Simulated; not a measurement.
A 10-atom cell of Bi4SeSO4 built on the oxychalcogenide structure (relaxed group C2/m): an output whose functional has been blanked. The geometry is the r2SCAN+rVV10 minimum.

```cif
data_structure
_symmetry_space_group_name_H-M 'P 1'
_symmetry_Int_Tables_number 1
_cell_length_a 6.6115
_cell_length_b 6.6115
_cell_length_c 7.7027
_cell_angle_alpha 106.621
_cell_angle_beta 106.621
_cell_angle_gamma 33.874
_cell_volume 179.08
loop_
_atom_site_label
_atom_site_type_symbol
_atom_site_fract_x
_atom_site_fract_y
_atom_site_fract_z
_atom_site_occupancy
Bi1 Bi 0.35639 0.35639 0.17394 1
Bi2 Bi 0.64653 0.64653 0.32232 1
S1 S 0.00000 0.00000 0.00000 1
O1 O 0.75123 0.75123 0.12455 1
O2 O 0.25121 0.25121 0.37483 1
Bi3 Bi 0.35347 0.35347 0.67768 1
Bi4 Bi 0.64361 0.64361 0.82606 1
Se1 Se 0.00000 0.00000 0.50000 1
O3 O 0.74879 0.74879 0.62517 1
O4 O 0.24877 0.24877 0.87545 1
```

```
scf.n_extra_bands = 6 over 53 filled bands (N_el = 106.0): the run solves 59 bands
Pseudopotential: Bi, paw, valence charge 15, recommended cutoff 500 eV
Pseudopotential: S, paw, valence charge 6, recommended cutoff 500 eV
Pseudopotential: O, paw, valence charge 6, recommended cutoff 500 eV
Pseudopotential: Se, paw, valence charge 16, recommended cutoff 500 eV
Crystal: 10 atoms, lattice volume = 179.082 Å³
Basis set: ecut = 500 eV, 4505 PW (Γ)
Symmetry: 4 space group operations
Space group: C2/m (ITA 12)
k-points: 78 of 256
SCF converged after 8 iterations
Free energy (F): -58302.511315 eV
Fermi energy:    10.555996 eV
--- Per-component energies (eV) ---
  E_band       = -674.146938
  E_kinetic    = 2133.367248
  E_local      = -9519.368831
  E_nonlocal   = 1885.898833
  E_hartree    = 3565.766846
  E_xc         = -1053.031568
  E_vxc        = -1253.770404
  E_paw        = -45928.690848
  E_vpaw       = -1129.977926
  E_vtau       = 78.162081
  E_ewald      = -9387.955371
  E_core_change = 1.499888
--- Forces (eV/Å), atoms counted from 1 ---
  atom   1  Bi    -0.00377      0.00000    -0.00809
  atom   2  Bi      0.00274      0.00000      0.00373
  atom   3  S       0.00000      0.00000      0.00000
  atom   4  O       0.00221      0.00000    -0.00398
  atom   5  O     -0.00334      0.00000      0.00147
  atom   6  Bi    -0.00274      0.00000    -0.00373
  atom   7  Bi      0.00377      0.00000      0.00809
  atom   8  Se      0.00000      0.00000      0.00000
  atom   9  O       0.00334      0.00000    -0.00147
  atom  10  O     -0.00221      0.00000      0.00398
--- Stress (GPa, compression-positive) ---
        1.338261       0.000000      -0.000091
        0.000000       1.284811       0.000000
       -0.000091       0.000000       1.315461
  P = ⅓ Tr σ = 1.3128 GPa (13.128 kbar)
--- Band table (eV; the first three rows and the last of 78) ---
  k-point 0: bands = […, 9.4378, 9.6088, 9.6210, 9.6527, 10.4787, 10.5276, 11.6296, 13.7774, 14.7620, 15.1905, …]
  k-point 1: bands = […, 9.4945, 9.5780, 9.7116, 9.8170, 10.3010, 10.3752, 12.3892, 13.9910, 14.7444, 14.8143, …]
  k-point 2: bands = […, 9.8027, 9.8419, 9.8845, 9.9127, 9.9974, 10.1265, 13.6022, 13.6302, 14.2781, 14.3210, …]
  k-point 77: bands = […, 9.7237, 9.8022, 10.0655, 10.0822, 10.1667, 10.3328, 13.7105, 13.7502, 14.3799, 14.4974, …]
```

bands.tsv, columns around the gap (it counts bands from 0):
```tsv
# k_distance	band_48	band_49	band_50	band_51	band_52	band_53	band_54	band_55	band_56
# fermi_ev = 10.555996
# [0, 0, 0] at k_distance = 0.000000
# [-0.2754612628, 0.2754612628, 0] at k_distance = 0.898599
# [-0.7245387372, -0.2754612628, 0] at k_distance = 1.444993
# [-0.5, -0.5, 0] at k_distance = 2.177475
# [-0.5, -0.5, 0.5] at k_distance = 2.604883
# [-0.737040836, -0.262959164, 0.5] at k_distance = 3.378149
# [-0.262959164, 0.262959164, 0.5] at k_distance = 3.905501
# [0, 0, 0.5] at k_distance = 4.763316
# [-0.5, 0, 0.5] at k_distance = 5.619380
# levels_relative_to = fermi_ev
0.000	-0.947	-0.935	-0.903	-0.077	-0.028	1.074	3.221	4.206	4.635
0.899	-1.857	-1.112	-0.924	-0.081	-0.039	2.589	2.590	3.288	4.051
1.445	-1.857	-1.112	-0.924	-0.081	-0.039	2.589	2.590	3.288	4.051
2.177	-0.590	-0.570	-0.361	-0.077	0.000	1.769	3.204	3.673	3.679
2.605	-0.754	-0.490	-0.474	-0.389	-0.223	3.154	3.194	3.824	3.941
3.378	-1.553	-1.433	-1.402	-1.029	-0.976	3.250	3.269	3.455	3.522
3.906	-1.553	-1.433	-1.402	-1.029	-0.976	3.250	3.269	3.455	3.522
4.763	-0.714	-0.671	-0.643	-0.559	-0.429	3.046	3.074	3.722	3.765
5.619	-1.518	-1.416	-1.403	-1.030	-0.926	3.181	3.286	3.298	3.360
```
In order the rows are Γ, C, C₂, Y₂, M₂, D, D₂, A, L₂.

Task: Which functional gave these numbers?
A. HSE06
B. LDA
C. r2SCAN
D. PBE

Result: C. r2SCAN. The term E_vtau belongs to a meta-GGA, which reads the kinetic-energy density. There is no exchange loop, so no exact exchange. r2SCAN gives an indirect gap of 1.07 eV, from Y₂ to Γ; the least direct gap is 1.10 eV at Γ. Within one family of functionals the choice rests on the size of the gap and stress, not on a line of the log.

Run as `dft run input.yaml --threads 2 --pin off --max-ram 18432MiB --backend cpu --events-out ev --progress --plain --runs-dir out`. It took 44 s on 2 threads of AMD EPYC 7R13 Processor (Zen 3), on a shared host, load about 1.2 per core; peak host memory 1.7 GiB.

Note: simulated data, non-magnetic, for a generated structure that need not be the stable one.

Spin-orbit coupling is left out; in compounds of Pb, Bi, Tl or Hg it can lower a gap by up to about 1 eV, split its edges or invert the bands.
